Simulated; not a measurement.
## Field gradients at the nuclei in LuAsO₄

The cell is a structure deposited in the COD whose atoms were relaxed with PBE, the cell held.

Space group I4_1/amd:1 (No. 141); a = 6.9490, c = 6.2270 Å.

| site | Wyckoff | site symmetry | x | y | z |
| --- | --- | --- | --- | --- | --- |
| Lu | 4a | -4m2 | 0.0000 | 0.5000 | 0.2500 |
| As | 4b | -4m2 | 0.0000 | 0.0000 | 0.5000 |
| O | 16h | .m. | 0.0000 | 0.1842 | 0.3210 |

One atom of each set is listed; the run and its k-mesh use a cell of 12 atoms with edges of 5.82, 5.82, 5.82 Å.

Method: Kohn–Sham DFT, r2SCAN, plane waves and PAW, scalar-relativistic, 500 eV cutoff, Γ-centred 5×5×5 k-points, Fermi–Dirac smearing 0.02 eV.

Conventions: |V_zz| ≥ |V_yy| ≥ |V_xx|, η = (V_xx − V_yy)/V_zz, C_Q = eQV_zz/h.

¹⁷⁶Lu: I = 7, Q = 4970 mb; 75As: I = 3/2, Q = 311.0 mb; ¹⁷O: I = 5/2, Q = -25.58 mb. Quadrupole moments are those of Pyykkö's year-2017 table.

```tsv
site	atoms	first shell	V_zz (10²¹ V/m²)	η	C_Q (MHz)
Lu	2	8 O at 2.24–2.37 Å	3.85	0.00	463
As	2	4 O at 1.70 Å	-3.43	0.00	-25.8
O	8	1 As at 1.70 Å, 2 Lu at 2.24–2.37 Å	13.08	0.13	-8.09
```

An axis of threefold or higher order runs through Lu and As, so V_zz lies along it and η is zero. At O V_zz points along its shortest bond, to As (within 5°).

The largest force is 0.6 eV/Å, so the atoms aren't at the calculated equilibrium and relaxing them would move these values. Without spin–orbit coupling the gradients at and beside Lu can be off by some per cent, at some sites by more.

Hardware: 1 thread of Intel Xeon Processor @ 2.50GHz (Skylake/Cascade Lake) (x86_64; 62 cores open to the job, memory cap 3.0 GiB, no GPU), a shared host with a load of 0.9 a core. Wall time 69 s, CPU time 68 s, peak memory 0.96 GiB.
